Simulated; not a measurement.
All numbers below come from DFT PBE, scalar-relativistic, plane waves, PAW. All cells share a 420 eV cutoff and Γ-centred k meshes spaced at most about 0.3 Å⁻¹ (about 0.25 or finer for metals, 2π included). No spin polarisation.

Temperature and zero-point effects are left out.

Two forms of Hf4WF were relaxed alike.

1.

```
CELL_PARAMETERS angstrom
6.02386 0.00000 0.00000
-3.01193 5.21681 0.00000
0.00000 0.00000 4.54822
ATOMIC_POSITIONS crystal
Hf 0.33333 0.66667 0.00000
Hf 0.67596 0.83798 0.50000
Hf 0.16202 0.83798 0.50000
Hf 0.16202 0.32404 0.50000
W 0.00000 0.00000 0.00000
F 0.66667 0.33333 0.00000
```

2.

```
CELL_PARAMETERS angstrom
4.83811 0.00000 0.00000
-2.41905 4.18992 0.00000
0.00000 0.00000 5.78044
ATOMIC_POSITIONS crystal
Hf 0.33333 0.66667 0.76513
Hf 0.33333 0.66667 0.23487
Hf 0.66667 0.33333 0.76513
Hf 0.66667 0.33333 0.23487
W 0.00000 0.00000 0.00000
F 0.00000 0.00000 0.50000
```

Question: Which is lower in energy, and by how much?

Answer: Cell 2 is lower, by 0.38 eV/atom. Cell 1 has space group P-6m2 (No. 187), 23.8 Å³/atom and no gap on its mesh; cell 2 has space group P6/mmm (No. 191), 19.5 Å³/atom and no gap. The shortest distance is 2.83 Å (Hf–W) in cell 1 and 2.72 Å (Hf–Hf) in cell 2. The denser one is the lower, and pressure would at first widen the difference. Even the lower one lies +0.46 eV/atom against the reference forms of the elements (uncorrected), so neither is stable at this level. In cell 1, Hf on a site of symmetry -6m2 has 6 Hf at 2.89 Å, 3 F at 3.48 Å and 3 W at 3.48 Å; around W lie 6 Hf at 2.83 Å, 3 F at 3.48 Å and 3 Hf at 3.48 Å; around F lie 3 Hf at 3.48 Å, 3 W at 3.48 Å and 12 Hf at 3.77 Å (long contacts); 1 more site not described. In cell 2, around Hf lie 4 Hf at 2.72–2.79 Å, 1 Hf at 3.07 Å, 3 W at 3.11 Å and 3 F at 3.19 Å; around W lie 2 F at 2.89 Å and 12 Hf at 3.11 Å; around F lie 2 W at 2.89 Å and 12 Hf at 3.19 Å. Both come from invented guesses. The lowest form computed isn't among them: it has space group P4/mmm (No. 123), 19.2 Å³/atom and lies 0.71 eV/atom below the best shown.

These runs have no spin–orbit coupling, which can matter for Hf and W. A magnetic state wasn't ruled out in cells without spin, among them P-6m2, P6/mmm. Cells relaxed within their symmetry can be saddle points. Some structure types and database cells were kept out of the candidates from the start, so a known form may be missing.
